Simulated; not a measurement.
A simulated pattern of a form of MoSeS. Kinematic powder pattern with Cu Kα radiation (1.5418 Å), neutral-atom form factors and the Lorentz–polarisation factor, no thermal motion; peaks from 8° to 90° over 1 % of the strongest.

```
2θ (°)  d (Å)  I (%)
 12.15  7.282    100
 31.78  2.816     22
 32.38  2.765    3.5
 34.14  2.627     12
 36.90  2.436     51
 37.04  2.427    2.4
 44.77  2.025     45
 49.58  1.839    1.5
 50.11  1.820    6.2
 54.87  1.673    3.7
 56.61  1.626     16
 58.14  1.587     10
 60.57  1.529    5.2
 63.92  1.456    2.6
 66.39  1.408    2.4
 67.79  1.382    1.6
 69.51  1.352    7.7
 69.60  1.351    2.2
 73.16  1.294    2.6
 74.91  1.268    9.5
 78.95  1.213    9.8
 80.10  1.198    2.5
 82.77  1.166    1.1
 87.61  1.114    1.9
```

The cell is a computed one, relaxed with DFT PBE, scalar-relativistic, plane waves, PAW, from a structure search; it needn't be the ground state.

Problem. Give the space group, the cell and the sites.

Solution. Space group P6_3mc (No. 186), hexagonal, a = 3.252 Å, c = 14.563 Å. Mo has 3 S at 2.42 Å and 3 Se at 2.54 Å; around Se lie 3 Mo at 2.54 Å; S has 3 Mo at 2.42 Å.

```cif
data_structure
_symmetry_space_group_name_H-M 'P6_3mc'
_symmetry_Int_Tables_number 186
_cell_length_a 3.2517
_cell_length_b 3.2517
_cell_length_c 14.5633
_cell_angle_alpha 90.000
_cell_angle_beta 90.000
_cell_angle_gamma 120.000
_cell_volume 133.35
loop_
_atom_site_label
_atom_site_type_symbol
_atom_site_symmetry_multiplicity
_atom_site_Wyckoff_symbol
_atom_site_fract_x
_atom_site_fract_y
_atom_site_fract_z
_atom_site_occupancy
Mo1 Mo 2 b 0.66667 0.33333 0.75009 1
Se1 Se 2 b 0.33333 0.66667 0.63297 1
S1 S 2 b 0.33333 0.66667 0.85494 1
```

This is the computed cell; others can give like lines.

Weakly bound directions are ill-defined at this level, which has no dispersion term.

Timing: one of the runs behind this, the PBE cell relaxation (6 atoms in its input), took 41 s on one thread of Intel Xeon Gold 6455B (Sapphire Rapids), with a peak memory of 0.51 GiB. Launch command: `dft run input.yaml --threads 1 --pin off --max-ram 2560MiB --backend cpu --events-out ev --progress --plain --runs-dir out`. The host was shared, and the program was a development build.
